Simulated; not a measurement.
## Polymorphs of IrRu2

All numbers below come from DFT PBE, scalar-relativistic, plane waves, PAW. All cells share a 420 eV cutoff and Γ-centred k meshes spaced at most about 0.3 Å⁻¹ (about 0.25 or finer for metals, 2π included). No spin polarisation.

Formation energies are uncorrected and refer to the elements' standard structures at the same level.

All energies are static (0 K, no zero-point motion). Only the structures computed here compete, so a lower one can exist. These runs have no spin–orbit coupling, which can matter for Ir.

Invented guesses were relaxed alike, and ends that match in structure were merged. ΔE counts from the first row. Coordination counts all near atoms (those within 1.25 times the shortest distance at each site; a plus sign parts nearer from farther groups). The ends were matched against large subsets of the Crystallography Open Database and the Materials Project, so a missing match doesn't prove that a structure is unreported.

| # | reached from | type and space group | atoms | Å³/atom | coordination | ΔE (meV/atom) | gap on mesh (eV) | in databases | checks |
| --- | --- | --- | --- | --- | --- | --- | --- | --- | --- |
| 1 | Ru and Ir ordered on hcp sites | P6_3/mmc (No. 194) | 6 | 14.0 | Ru 12, Ir 12 | 0 | 0.00 | no match | no imaginary mode at Γ (other wave vectors untested) |
| 2 | Ru and Ir ordered on fcc sites | P-3m1 (No. 164) | 3 | 14.0 | Ru 12, Ir 12 | 59 | 0.00 | no match | - |
| 3 | ThCu2 type (P6/mmm) | P6/mmm (No. 191) | 3 | 14.3 | Ru 11, Ir 14 | 275 | 0.00 | no match | - |
| 4 | cubic Laves (C15) type (Fd-3m) | cubic Laves (C15), Fd-3m (No. 227) | 6 | 14.8 | Ru 6+6, Ir 16 | 676 | 0.00 | no match | - |

The lowest: Space group P6_3/mmc (No. 194), hexagonal, a = 2.732 Å, c = 12.997 Å. Ru is surrounded by 9 Ru at 2.63–2.73 Å and 3 Ir at 2.71 Å; Ir is surrounded by 6 Ru at 2.71 Å and 6 Ir at 2.73 Å. Its energy over the elements is −0.04 eV/atom. Whether it is stable depends on the other phases of the system, which aren't compared here. An observed structure of this formula, if there is one, may be missing.

```cif
data_structure
_symmetry_space_group_name_H-M 'P6_3/mmc'
_symmetry_Int_Tables_number 194
_cell_length_a 2.7324
_cell_length_b 2.7324
_cell_length_c 12.9966
_cell_angle_alpha 90.000
_cell_angle_beta 90.000
_cell_angle_gamma 120.000
_cell_volume 84.03
loop_
_atom_site_label
_atom_site_type_symbol
_atom_site_symmetry_multiplicity
_atom_site_Wyckoff_symbol
_atom_site_fract_x
_atom_site_fract_y
_atom_site_fract_z
_atom_site_occupancy
Ru1 Ru 4 f 0.33333 0.66667 0.08090 1
Ir1 Ir 2 d 0.33333 0.66667 0.75000 1
```

The second: Space group P-3m1 (No. 164), trigonal, a = 2.706 Å, c = 6.642 Å. Around Ru lie 9 Ru at 2.66–2.71 Å and 3 Ir at 2.74 Å; Ir is surrounded by 6 Ir at 2.71 Å and 6 Ru at 2.74 Å. Counting all near atoms, the first and the second both have Ru 12, Ir 12. Cells relaxed within their symmetry can be saddle points. Some structure types and database cells were kept out of the candidates from the start, so a known form may be missing.
